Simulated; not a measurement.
This log comes from an electronic-structure code, run on an ordered 6-atom cell of Al2InSb3 on the zincblende lattice (Imm2). The cell was relaxed beforehand with r2SCAN.

Structure:
```
CELL_PARAMETERS angstrom
-2.22671 6.67523 3.14923
2.22671 -6.67523 3.14923
2.22671 6.67523 -3.14923
ATOMIC_POSITIONS crystal
Al 0.66806 0.99969 0.66838
Sb 0.43419 0.26065 0.17354
Al 0.33131 0.99969 0.33162
Sb 0.08711 0.26065 0.82646
In 0.00099 0.00099 0.00000
Sb 0.72833 0.22833 0.50000
```

Abridged output:
```
scf.n_extra_bands = 5 over 32 filled bands (N_el = 64.0): the run solves 37 bands
Pseudopotential: Al, paw, valence charge 3, recommended cutoff 500 eV (meta_gga)
Pseudopotential: Sb, paw, valence charge 15, recommended cutoff 500 eV (meta_gga)
Pseudopotential: In, paw, valence charge 13, recommended cutoff 500 eV (meta_gga)
Functional definition: r2SCAN
Crystal: 6 atoms, lattice volume = 187.238 Å³
Basis set: ecut = 500 eV, 4747 PW (Γ), FFT grids on a1+a2, a2+a3, a3
Bands: 37, of which v1, the nominal top of the filled ones, is band 32 counted from 1 (31 counted from 0)
Symmetry: 4 space group operations
Space group: Imm2 (ITA 44)
k-points: 95 of 512 (time reversal used)
preconditioner: auto → Resta (q_TF=auto, 2.281 Å⁻¹)  ε∞=3.3  [insulator: Δε(μ)=1.245 eV  ℏωp=15.8 eV]
SCF 1 converged in 7 iterations: F = -26191.572273 eV  dr2 = 7.41e-9
NSCF: frozen V_eff on 9 k-points
Free energy (F): -26191.572273 eV
Fermi energy:    6.287762 eV
--- Forces (eV/Å), atoms counted from 1 ---
  atom   1  Al      0.00000      0.00032      0.00098
  atom   2  Sb      0.00000    -0.00037    -0.00129
  atom   3  Al      0.00000    -0.00032      0.00098
  atom   4  Sb      0.00000      0.00037    -0.00129
  atom   5  In      0.00000      0.00000      0.00049
  atom   6  Sb      0.00000      0.00000      0.00013
--- Stress (GPa, compression-positive) ---
       -0.034769       0.000000       0.000000
        0.000000       0.009730       0.000000
        0.000000       0.000000       0.025704
  P = ⅓ Tr σ = 0.0002 GPa (0.002 kbar)
--- Band table (eV; the first three rows and the last of 95) ---
  k-point 0: bands = […, 2.9243, 4.3917, 4.7620, 6.2125, 6.2412, 6.2878, 7.5770, 8.1918, 8.7453, 9.5951, …]
  k-point 1: bands = […, 3.0572, 3.9385, 4.3680, 5.1979, 5.8862, 6.0906, 8.3641, 8.9785, 9.4293, 9.5347, …]
  k-point 2: bands = […, 3.3718, 3.4462, 3.6254, 4.0642, 5.1080, 5.7031, 8.8474, 9.3172, 9.3876, 9.7460, …]
  k-point 94: bands = […, 3.9492, 3.9970, 4.4141, 4.6675, 5.6127, 6.0468, 7.7192, 7.8968, 8.8347, 9.1722, …]
```

The file bands.tsv (bands near the Fermi energy, numbered from 0, rounded):
```tsv
# k_distance	band_27	band_28	band_29	band_30	band_31	band_32	band_33	band_34	band_35
# fermi_ev = 6.287762
# [0, 0, 0] at k_distance = 0.000000
# [0.5, -0.5, 0.5] at k_distance = 0.470635
# [0.2778186262, -0.2778186262, 0.7221813738] at k_distance = 1.097572
# [-0.2778186262, 0.2778186262, 0.2778186262] at k_distance = 1.593701
# [0.3056439793, 0.3056439793, -0.3056439793] at k_distance = 2.586882
# [0.6943560207, -0.3056439793, 0.3056439793] at k_distance = 3.107263
# [0, 0.5, 0] at k_distance = 3.962517
# [0.25, 0.25, 0.25] at k_distance = 4.197834
# [0.5, 0, 0] at k_distance = 4.903267
# levels_relative_to = fermi_ev
0.000	-1.896	-1.526	-0.075	-0.047	0.000	1.289	1.904	2.457	3.307
0.471	-2.291	-1.874	-1.620	-0.675	-0.241	1.431	1.609	2.547	2.884
1.098	-2.376	-2.185	-2.181	-2.000	-1.256	1.481	1.827	2.080	2.551
1.594	-2.376	-2.185	-2.181	-2.000	-1.256	1.481	1.827	2.080	2.551
2.587	-1.787	-1.140	-0.940	-0.779	-0.625	1.324	1.693	1.741	2.730
3.107	-1.787	-1.140	-0.940	-0.779	-0.625	1.324	1.693	1.741	2.730
3.963	-3.070	-2.091	-2.083	-0.981	-0.970	1.290	3.318	3.439	3.933
4.198	-2.792	-2.173	-2.001	-1.327	-1.250	2.164	2.574	3.713	3.770
4.903	-1.546	-1.536	-1.404	-0.952	-0.769	1.280	2.297	2.483	3.505
```
In order the rows are Γ, X, F₀, Σ₀, Λ₀, G₀, R, W, S.

**Question.** Reconstruct the input.

**Answer.**
```yaml
crystal:
  # lattice and atoms as above
kpoints:
  mp_grid: { grid: [8, 8, 8] }
  band_path:
    path:
      - [0.0, 0.0, 0.0]
      - [0.5, -0.5, 0.5]
      - [0.2778186262, -0.2778186262, 0.7221813738]
      - [-0.2778186262, 0.2778186262, 0.2778186262]
      - [0.3056439793, 0.3056439793, -0.3056439793]
      - [0.6943560207, -0.3056439793, 0.3056439793]
      - [0.0, 0.5, 0.0]
      - [0.25, 0.25, 0.25]
      - [0.5, 0.0, 0.0]
    npoints: 1
hamiltonian:
  xc: r2scan
scf:
  occupations: { method: fixed }
  n_extra_bands: 5
output:
  forces: true
  stress: true
  eigenvalues: true
```
A single point prints forces and stress when the output block asks for them. Not every key shows in the log; this is the file that was used, less any keys that only write grids.

Command: `dft run input.yaml --threads 4 --pin off --max-ram 6451MiB --backend cpu --events-out ev --progress --plain --runs-dir out`. It took 37 s on 4 threads of Arm Neoverse V2, on a shared host, load about 0.6 per core; peak host memory 1.2 GiB.

The structure was generated, not taken from experiment, and needn't be the ground state; spin polarisation is off.

No spin-orbit coupling is included; it can move band edges with weight on the heavy atoms by tenths of an eV.
